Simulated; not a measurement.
# What a trial cell of NaCd relaxes into

Theory: DFT r2SCAN, scalar-relativistic, plane waves, PAW.

The start puts NaCd on the nickel arsenide structure type (P6_3/mmc, No. 194), with Na in place of Ni, Cd in place of As, at a guessed volume.

Input of the last, converged step (default PAW datasets):

```yaml
crystal:
  lattice:
    - [3.3240135567, 0.0, 0.0]
    - [-1.6620067784, 2.8786801826, 0.0]
    - [0.0, 0.0, 10.7668339772]
  atoms:
    - { symbol: Na, position: [0.0, 0.0, 0.0] }
    - { symbol: Na, position: [0.0, 0.0, 0.5] }
    - { symbol: Cd, position: [0.3333333333, 0.6666666667, 0.25] }
    - { symbol: Cd, position: [0.6666666667, 0.3333333333, 0.75] }
basis:
  ecutwfc: 500
kpoints:
  mp_grid: { grid: [18, 18, 6] }
hamiltonian:
  xc: r2scan
scf:
  occupations: { method: gaussian, width: 0.1 }
output:
  forces: true
  stress: true
  eigenvalues: true
  write_density: true
  write_potential: true
  elf: true
  volumetric_format: npy
relax:
  adjacent_minimum: "off"
  f_tol: 0.01
  max_steps: 80
  cell: { stress_tol: 0.05 }
```

Launched as:

```bash
dft run input.yaml --threads 1 --pin off --max-ram 2560MiB --backend cpu --events-out ev --progress --plain --runs-dir out
```

The run took 5.1 min on 1 thread of Arm Neoverse N1, with other jobs on the host, peak memory 0.91 GiB.

The program printed at the end:

```
SCF converged after 4 iterations
Free energy (F): -19513.566070 eV
Harris-Foulkes:  -19513.566070 eV  (|F-HF|=2.91e-11)
Internal energy: -19513.558802 eV  (E = F + TS)
E sigma→0 (E₀):  -19513.562436 eV
Entropy (-TS):   -0.007268 eV (-1.817 meV/atom)
Fermi energy:    7.503746 eV
--- Per-component energies (eV) ---
  E_band       = -1503.684084
  E_kinetic    = 1252.071018
  E_local      = -10038.084143  (includes V_loc(G=0)·N_el)
  E_nonlocal   = 297.077722
  E_hartree    = 4382.868383
  E_xc         = -409.261343
  E_vxc        = -602.618400  (∫ρ·V_xc dr)
  E_paw        = -8744.401840  (= ΣΔE_a)
  E_vpaw       = -1223.465667  (= ΣTr[D̂ρ^β])
  E_aug_tail   = 0.000003  (compensation charges beyond the density's cutoff)
  E_vtau       = 45.598757  (kinetic-family band-sum trace: ∫τ·v_τ [+ j·A + Jᵃ·Aᵃ] dr)
  E_ewald      = -6252.646526
  E_core_change = -1.182076  (= ΣΔE_core)
  E_smearing   = -0.007268  (= −TS)
  E_closure    =  0.000000  (closes the sum)
  Σ components = -19513.566070   (vs F -19513.566070, Δ=0.00e0)
--- Forces (eV/Å), atoms counted from 1 ---
  atom   1  Na     0.00000000     0.00000000     0.00000000
  atom   2  Na     0.00000000     0.00000000     0.00000000
  atom   3  Cd     0.00000000     0.00000000     0.00000000
  atom   4  Cd     0.00000000     0.00000000     0.00000000
  max |Σ_I F_I| component: 2.31e-18 eV/Å
--- Stress (GPa, compression-positive) ---
        0.014115       0.000000       0.000000
        0.000000       0.014115       0.000000
        0.000000       0.000000      -0.023890
  P = ⅓ Tr σ = 0.0014 GPa (0.014 kbar)
--- Relaxed structure (2 steps of the walk, 2 accepted, 1 SCFs on fresh bases) ---
  F+E_penalty+E_count = -19513.56606990 eV   max|allowed force component| = 2.747e-18 eV/Å   (the final SCF, on the basis selected at the relaxed cell)
  cell:  # Å, volume = 103.0142 Å³
    - [3.324886, 0.000000, 0.0]
    - [-1.662443, 2.879435, 0.0]
    - [0.0, 0.0, 10.760022]
  atoms:
    - { symbol: Na, position: [0.000000, 0.000000, 0.000000] }
    - { symbol: Na, position: [0.000000, 0.000000, 0.5] }
    - { symbol: Cd, position: [0.333333, 0.666667, 0.25] }
    - { symbol: Cd, position: [0.666667, 0.333333, 0.750000] }
```

Total energies depend on the potentials used, so only differences within one code and one set of settings carry meaning.

The result has space group P6_3/mmc (No. 194). Around Na lie 6 Cd at 3.30 Å and 6 Na at 3.32 Å; Cd is coordinated by 6 Na at 3.30 Å and 6 Cd at 3.32 Å.

Against the elements it lies at 0.01 eV/atom. Energies over the elements count from the elements' standard structures at the same level, with no empirical corrections.

The k mesh leaves about 4 meV/atom of noise in metals.

A structure relaxed within its symmetry needn't be a true minimum.